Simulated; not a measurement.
Computed with DFT PBE, scalar-relativistic, plane waves, PAW. All cells share a 420 eV cutoff and Γ-centred k meshes spaced at most about 0.3 Å⁻¹ (2π included). No spin polarisation.

All energies are static (0 K, no zero-point motion).

Two relaxed structures of Mg3BeTe4:

A.

Space group P-43m (No. 215). a = 6.621 Å, b = 6.621 Å, c = 6.621 Å, α = 90.00°, β = 90.00°, γ = 90.00°
| atom | site | symmetry | x | y | z |
| --- | --- | --- | --- | --- | --- |
| Mg | 3d | -42.m | 0.5000 | 0.0000 | 0.0000 |
| Be | 1a | -43m | 0.0000 | 0.0000 | 0.0000 |
| Te | 4e | .3m | 0.2256 | 0.2256 | 0.2256 |

B.

Space group I-42m (No. 121). a = 6.309 Å, b = 6.309 Å, c = 12.525 Å, α = 90.00°, β = 90.00°, γ = 90.00°
```
atom  site  symmetry       x       y       z
  Mg    4d      -4..  0.5000  0.0000  0.2500
  Mg    2b      -42m  0.5000  0.5000  0.0000
  Be    2a      -42m  0.0000  0.0000  0.0000
  Te    8i       ..m  0.2735  0.2735  0.3846
```

Question: Which would you expect to be lower, and how large is the difference?

Answer: B is lower, by 61 meV/atom. A has space group P-43m (No. 215), 36.3 Å³/atom and a gap of 2.29 eV on its mesh; B has Mg and Be ordered on zinc blende sites, space group I-42m (No. 121), 31.2 Å³/atom and a gap of 2.41 eV. The denser one is the lower, and pressure would at first widen the difference. In A, Mg is surrounded by 4 Te at 2.79 Å and 2 Be at 3.31 Å; Be is surrounded by 4 Te at 2.59 Å and 6 Mg at 3.31 Å; Te has 1 Be at 2.59 Å and 3 Mg at 2.79 Å. In B, Mg on a site of symmetry -4 is surrounded by 4 Te at 2.80 Å; Be is surrounded by 4 Te at 2.48 Å; Te is surrounded by 1 Be at 2.48 Å and 3 Mg at 2.80–2.84 Å; 1 more site not described. Both come from invented guesses.

Spin–orbit coupling, which can matter for Te, is left out. Kohn–Sham gaps at this level usually fall short of measured ones. The missing spin–orbit coupling can work the other way here. Cells relaxed within their symmetry can be saddle points.
